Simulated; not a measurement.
An input:

```yaml
crystal:
  lattice:
    - [2.5126292021, 0.0, 0.0]
    - [-1.2563146011, 2.1760007193, 0.0]
    - [0.0, 0.0, 8.2233462377]
  atoms:
    - { symbol: Ni, position: [0.0, 1.0, 1.0], spin: 0.702 }
    - { symbol: Ni, position: [0.0, 1.0, 0.5], spin: 0.702 }
    - { symbol: Ni, position: [0.3333333333, 0.6666666667, 0.25], spin: 0.71 }
    - { symbol: Ni, position: [0.6666666667, 0.3333333333, 0.75], spin: 0.71 }
hamiltonian:
  xc: rpbe
  pseudopotentials:
    kind: paw
    paw:
      Ni: "pseudopotentials/Ni.paw"
basis:
  ecutwfc: 420
  fft_grid_basis: typed
kpoints:
  mp_grid: { grid: [16, 16, 5], shift: [0, 0, 0] }
magnetization:
  spin_polarized: true
scf:
  occupations: { method: fermi_dirac, width: 0.05 }
  lower_state_search: "off"
output:
  stress: true
```

Output

```
Engine: dft, aarch64-unknown-linux-gnu
Pseudopotentials: kind: paw
Pseudopotential: Ni, paw, valence charge 18, recommended cutoff 420 eV (normal) 
Functional definition: RPBE
  parameter kappa = 0.804
  parameter beta = 0.06672455060314922
  exchange = rpbe_x(kappa = kappa, mu = beta*pi^2/3)
  correlation = pbe_c(beta = beta)
Crystal: 4 atoms, lattice volume = 44.961 Å³
Basis set: ecut = 420 eV, 885 PW (Γ)
Bands: 45, of which v1, the nominal top of the filled ones, is band 36 counted from 1 (35 counted from 0)
Symmetry: 24 space group operations
Space group: P63/mmc (ITA 194), of the structure as read, at distance tolerance 3.6e-5 Å
Magnetic group: BNS 194.263 (UNI 1493), of the structure as read, at distance tolerance 3.6e-5 Å
k-points: 90 of 1280
Non-local potential: Ni, projectors of the file, l = 0: 3, l = 1: 2, l = 2: 3, l = 3: 1
PAW form: soft (Blöchl's): semilocal exchange-correlation on the pseudo side does not see the compensation charge
PAW frozen core: Ni, regenerated for the run's functional, and the local potential with it (the file was generated under x = pbe(κ = 0.804, μ = 0.2195149727645171), c = pbe(β = 0.06672455060314922))
PAW one-centre angular grid: Ni, 590 points (default); XC on 64 Gauss nodes
Initial density: superposition of atomic densities (chi_scale 0.1, normalization cell)
Starting moments: Σ|m| = 2.824 μB on 4 of 4 sites
Initial wavefunctions: pseudopotential atomic-orbital guess
Functional: x = rpbe, c = pbe(β = 0.06672455060314922)
iter 1 solved again at ethr=7.82e-4 eV; its pass at ethr=3.10e-3 eV (dr2=5.63e-1 eV) is discarded
SCF iter   1: F=—  HF=-23378.890654 eV  |F-HF|=—  |Δ(HF+E_count)|=         —  Δρ=3.05e-2 (↑3.05e-2 ↓2.28e-2)  dr2=5.61e-1  dr2_m=2.83e-2  M=2.415 μB ∫|m|=2.537 μB  β_m=0.30  ethr=7.82e-4  ⟨swp⟩=1.4  Hψ=35619  notcnv=0
spin=Collinear: Kerker preconditioning applied to the charge; magnetization (m = ρ↑ − ρ↓) channel mixes plain (no charge-response kernel on spin).
SCF iter   2: F=—  HF=-23378.890229 eV  |F-HF|=—  |Δ(HF+E_count)|=   4.25e-4  Δρ=1.51e-2 (↑1.51e-2 ↓1.01e-2)  dr2=8.01e-2  dr2_m=2.63e-2  M=2.451 μB ∫|m|=2.622 μB  β_m=0.30  ethr=7.79e-4  ⟨swp⟩=2.6  Hψ=12578  notcnv=0
SCF iter   3: F=—  HF=-23378.909122 eV  |F-HF|=—  |Δ(HF+E_count)|=   1.89e-2  Δρ=1.64e-2 (↑1.22e-2 ↓1.64e-2)  dr2=1.84e-1  dr2_m=3.04e-2  M=2.454 μB ∫|m|=2.668 μB  β_m=0.30  ethr=1.11e-4  ⟨swp⟩=2.0  Hψ=9838  notcnv=0  defer=77
SCF iter   4: F=—  HF=-23378.913402 eV  |F-HF|=—  |Δ(HF+E_count)|=   4.28e-3  Δρ=9.88e-3 (↑9.88e-3 ↓5.90e-3)  dr2=2.31e-2  dr2_m=1.59e-2  M=2.461 μB ∫|m|=2.710 μB  β_m=0.30  ethr=1.11e-4  ⟨swp⟩=2.0  Hψ=9426  notcnv=0  defer=104
SCF iter   5: F=—  HF=-23378.906736 eV  |F-HF|=—  |Δ(HF+E_count)|=   6.67e-3  Δρ=7.21e-3 (↑4.79e-3 ↓7.21e-3)  dr2=3.52e-3  dr2_m=1.33e-2  M=2.474 μB ∫|m|=2.752 μB  β_m=1.00  ethr=3.21e-5  ⟨swp⟩=2.5  Hψ=14667  notcnv=0  defer=157
SCF iter   6: F=—  HF=-23378.914625 eV  |F-HF|=—  |Δ(HF+E_count)|=   7.89e-3  Δρ=3.32e-3 (↑1.56e-3 ↓3.32e-3)  dr2=8.08e-4  dr2_m=2.28e-3  M=2.476 μB ∫|m|=2.826 μB  β_m=1.00  ethr=4.88e-6  ⟨swp⟩=2.0  Hψ=15690  notcnv=0  defer=159
SCF iter   7: F=—  HF=-23378.918396 eV  |F-HF|=—  |Δ(HF+E_count)|=   3.77e-3  Δρ=2.62e-3 (↑4.45e-4 ↓2.62e-3)  dr2=1.67e-3  dr2_m=7.56e-4  M=2.491 μB ∫|m|=2.866 μB  β_m=1.00  ethr=1.12e-6  ⟨swp⟩=2.2  Hψ=13101  notcnv=0  defer=163
SCF iter   8: F=—  HF=-23378.920586 eV  |F-HF|=—  |Δ(HF+E_count)|=   2.19e-3  Δρ=1.65e-3 (↑2.03e-4 ↓1.65e-3)  dr2=7.57e-4  dr2_m=2.72e-4  M=2.502 μB ∫|m|=2.888 μB  β_m=1.00  ethr=1.12e-6  ⟨swp⟩=1.7  Hψ=9222  notcnv=0  defer=163
SCF iter   9: F=—  HF=-23378.922351 eV  |F-HF|=—  |Δ(HF+E_count)|=   1.77e-3  Δρ=7.66e-4 (↑4.19e-4 ↓7.66e-4)  dr2=5.19e-5  dr2_m=1.36e-4  M=2.511 μB ∫|m|=2.904 μB  β_m=0.30  ethr=1.05e-6  ⟨swp⟩=1.5  Hψ=8642  notcnv=0  defer=163
Mixer restart at iter 9: flushing history
spin-set hold released at iteration 9 (site moments contracting): the magnetisation degrees of freedom join the quasi-Newton model from the next iteration; the mixer history was flushed
SCF iter  10: F=—  HF=-23378.924101 eV  |F-HF|=—  |Δ(HF+E_count)|=   1.75e-3  Δρ=1.10e-3 (↑6.97e-4 ↓1.10e-3)  dr2=7.17e-5  dr2_m=3.22e-4  M=2.520 μB ∫|m|=2.916 μB  β_m=0.56  ethr=7.21e-8  ⟨swp⟩=2.0  Hψ=14379  notcnv=0  defer=163
SCF iter  11: F=—  HF=-23378.926987 eV  |F-HF|=—  |Δ(HF+E_count)|=   2.89e-3  Δρ=5.52e-3 (↑1.97e-3 ↓5.52e-3)  dr2=1.94e-2  dr2_m=1.95e-3  M=2.548 μB ∫|m|=2.957 μB  β_m=0.23  ethr=7.21e-8  ⟨swp⟩=2.3  Hψ=15225  notcnv=0  defer=163  recentre
SCF iter  12: F=—  HF=-23378.926009 eV  |F-HF|=—  |Δ(HF+E_count)|=   9.78e-4  Δρ=1.34e-3 (↑1.01e-3 ↓1.34e-3)  dr2=5.50e-4  dr2_m=4.25e-4  M=2.542 μB ∫|m|=2.947 μB  β_m=0.44  ethr=7.21e-8  ⟨swp⟩=2.3  Hψ=15214  notcnv=0  defer=163
SCF iter  13: F=—  HF=-23378.926468 eV  |F-HF|=—  |Δ(HF+E_count)|=   4.59e-4  Δρ=3.95e-4 (↑5.43e-5 ↓3.95e-4)  dr2=3.16e-5  dr2_m=1.87e-5  M=2.571 μB ∫|m|=2.990 μB  β_m=0.39  ethr=7.21e-8  ⟨swp⟩=2.1  Hψ=14781  notcnv=0  defer=163
SCF iter  14: F=—  HF=-23378.926460 eV  |F-HF|=—  |Δ(HF+E_count)|=   7.33e-6  Δρ=7.67e-5 (↑7.08e-5 ↓7.67e-5)  dr2=2.65e-6  dr2_m=8.97e-7  M=2.572 μB ∫|m|=2.992 μB  β_m=0.52  ethr=4.38e-8  ⟨swp⟩=2.5  Hψ=12895  notcnv=0  defer=163
SCF iter  15: F=—  HF=-23378.926461 eV  |F-HF|=—  |Δ(HF+E_count)|=   7.14e-7  Δρ=4.40e-5 (↑3.36e-5 ↓4.40e-5)  dr2=5.58e-7  dr2_m=3.24e-7  M=2.572 μB ∫|m|=2.992 μB  β_m=0.76  ethr=3.68e-9  ⟨swp⟩=1.1  Hψ=7774  notcnv=0  defer=163
SCF iter  16: F=—  HF=-23378.926462 eV  |F-HF|=—  |Δ(HF+E_count)|=   4.55e-7  Δρ=2.39e-5 (↑5.14e-6 ↓2.39e-5)  dr2=1.53e-7  dr2_m=4.77e-8  M=2.572 μB ∫|m|=2.993 μB  β_m=0.88  ethr=7.75e-10  ⟨swp⟩=2.1  Hψ=11307  notcnv=0  defer=163
iter 17 met the thresholds in force, and the SCF goes on: an eigenvalue changes by 1.23 meV, over its tolerance of 0.50 meV (output.eigenvalues, Limitations)
SCF iter  17: F=-23378.926462 eV  HF=-23378.926462 eV  |F-HF|=7.73e-8  |Δ(HF+E_count)|=   5.43e-8  Δρ=1.10e-5 (↑6.59e-6 ↓1.10e-5)  dr2=7.75e-8  dr2_m=4.41e-9  M=2.573 μB ∫|m|=2.993 μB  β_m=0.88  ethr=1.39e-10  ⟨swp⟩=3.6  Hψ=23976  notcnv=0
SCF iter  18: F=-23378.926462 eV  HF=-23378.926462 eV  |F-HF|=7.93e-10  |Δ(HF+E_count)|=   7.02e-9  Δρ=3.13e-6 (↑1.13e-6 ↓3.13e-6)  dr2=3.52e-9  dr2_m=5.08e-10  M=2.573 μB ∫|m|=2.993 μB  ethr=1.08e-10  ⟨swp⟩=2.3  Hψ=25694  notcnv=0
SCF 1 converged in 18 iterations: F = -23378.926462 eV  dr2 = 3.52e-9
SCF converged after 18 iterations
an eigenvalue changed by more than its tolerance at an iteration that met the thresholds in force, so the SCF went on 1 time: the last check found none over its tolerance
Magnetization: 2.5725 μB (37.2863 up, 34.7137 down)
Absolute magnetization: 2.9962 μB (∫|ρ↑−ρ↓|, with the PAW one-centre terms)
Spin contamination: 0.0351 ħ² per cell (⟨S²⟩ above its minimum at these occupations)
Per-site moments (μB) at R_I (Å): [(0.6809291659316341, 1.0364595458640533), (0.6809291659316346, 1.0364595458640533), (0.693446503957069, 1.0364595458640533), (0.6934465039570687, 1.0364595458640533)]
Free energy (F): -23378.926462 eV
Harris-Foulkes:  -23378.926462 eV  (|F-HF|=7.93e-10)
Internal energy: -23378.862551 eV  (E = F + TS)
E sigma→0 (E₀):  -23378.894506 eV
Entropy (-TS):   -0.063911 eV (-15.978 meV/atom)
Fermi energy:    17.616167 eV
--- Per-component energies (eV) ---
  E_band       = -1177.020461
  E_kinetic    = 1124.986597
  E_local      = -13965.991295  (includes V_loc(G=0)·N_el)
  E_nonlocal   = 2543.609140
  E_hartree    = 5828.906088
  E_xc         = -337.869237
  E_vxc        = -435.067544  (∫ρ·V_xc dr)
  E_paw        = -6541.401157  (= ΣΔE_a)
  E_vpaw       = -2102.362680  (= ΣTr[D̂ρ^β])
  E_aug_tail   = 0.002057  (compensation charges beyond the density's cutoff)
  E_ewald      = -12030.927363
  E_core_change = -0.177381  (= ΣΔE_core)
  E_smearing   = -0.063911  (= −TS)
  E_closure    = -0.000000  (closes the sum)
  Σ components = -23378.926462   (vs F -23378.926462, Δ=0.00e0)
--- Stress (GPa, compression-positive) ---
       -0.336513       0.000000      -0.000000
        0.000000      -0.336513       0.000000
       -0.000000       0.000000      -0.018684
  P = ⅓ Tr σ = -0.2306 GPa (-2.306 kbar)
```

The RPBE equation of state behind this (4 atoms in its input) took 17 s on 2 threads (processor not recorded). The program was a development build.
